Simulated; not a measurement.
Theory: DFT PBE, scalar-relativistic, plane waves, PAW. Settings: cutoff 420 eV, Γ-centred meshes spaced at most about 0.3 Å⁻¹, and about 0.25 Å⁻¹ or finer for metals (2π included), Gaussian smearing. No spin polarisation.

These are static total energies at zero pressure.

Compare these two cells of B3F2, each relaxed at this level.

1.

```yaml
crystal:
  lattice:
    - [3.52387, 0.00000, 0.00000]
    - [0.00000, 6.45705, 0.00000]
    - [-1.63733, 0.00000, 3.70615]
  atoms:
    - { symbol: B, position: [0.03343, 0.50000, 0.20058] }
    - { symbol: B, position: [0.17059, 0.00000, 0.23647] }
    - { symbol: B, position: [0.65220, 0.33391, 0.20755] }
    - { symbol: B, position: [0.65220, 0.66609, 0.20755] }
    - { symbol: B, position: [0.28806, 0.25347, 0.39473] }
    - { symbol: B, position: [0.28806, 0.74653, 0.39473] }
    - { symbol: F, position: [0.97857, 0.50000, 0.83299] }
    - { symbol: F, position: [0.98891, 0.00000, 0.87299] }
    - { symbol: F, position: [0.47048, 0.74864, 0.82271] }
    - { symbol: F, position: [0.47048, 0.25136, 0.82271] }
```

2.

```yaml
crystal:
  lattice:
    - [2.55920, 0.00000, 0.00000]
    - [-1.27960, 2.21634, 0.00000]
    - [0.00000, 0.00000, 22.08349]
  atoms:
    - { symbol: B, position: [0.00000, 0.00000, 0.25000] }
    - { symbol: B, position: [0.00000, 0.00000, 0.75000] }
    - { symbol: B, position: [0.33333, 0.66667, 0.02241] }
    - { symbol: B, position: [0.66667, 0.33333, 0.52241] }
    - { symbol: B, position: [0.33333, 0.66667, 0.47759] }
    - { symbol: B, position: [0.66667, 0.33333, 0.97759] }
    - { symbol: F, position: [0.33333, 0.66667, 0.08239] }
    - { symbol: F, position: [0.66667, 0.33333, 0.58239] }
    - { symbol: F, position: [0.33333, 0.66667, 0.41761] }
    - { symbol: F, position: [0.66667, 0.33333, 0.91761] }
```

Problem. Which form is favoured at zero pressure, and by what margin per atom?

Solution. Cell 1 is lower, by 0.46 eV/atom. Cell 1 has space group Pm (No. 6), 8.4 Å³/atom and a gap of 1.46 eV on its mesh; cell 2 has space group P6_3/mmc (No. 194), 12.5 Å³/atom and no gap. Counting F atoms around B (those within 1.25 times the shortest such distance or 1.15 times the sum of covalent radii; a plus sign parts nearer from farther groups; the shortest distance is added where it is long for a bond; a slash parts the counts of unlike sites), cell 1 has B 1 and cell 2 has B 1/6+6 from 4.0 Å. Cell 1 and cell 2 both hold B–B nets. In cell 1, B on a site of symmetry m has 1 F at 1.42 Å, 2 B at 1.73 Å and 2 B at 1.84 Å; around B on a second site of symmetry m lie 1 F at 1.35 Å and 2 B at 1.75 Å; around F on a site of symmetry m lies 1 B at 1.42 Å; 4 more sites not described. In cell 2, around B on a site of symmetry -6m2 lie 6 B at 2.56 Å (long contacts); B on a site of symmetry 3m is surrounded by 1 F at 1.32 Å and 3 B at 1.78 Å; F is surrounded by 1 B at 1.32 Å. Origin: cell 1, invented, then shaken at random and relaxed again; cell 2, invented.

No dispersion correction is applied, so the spacing and binding between layers, chains or molecules are poorly described (P6_3/mmc), and this can change margins and order among such cells. Kohn–Sham gaps at this level usually fall short of measured ones. Cells relaxed within their symmetry can be saddle points.
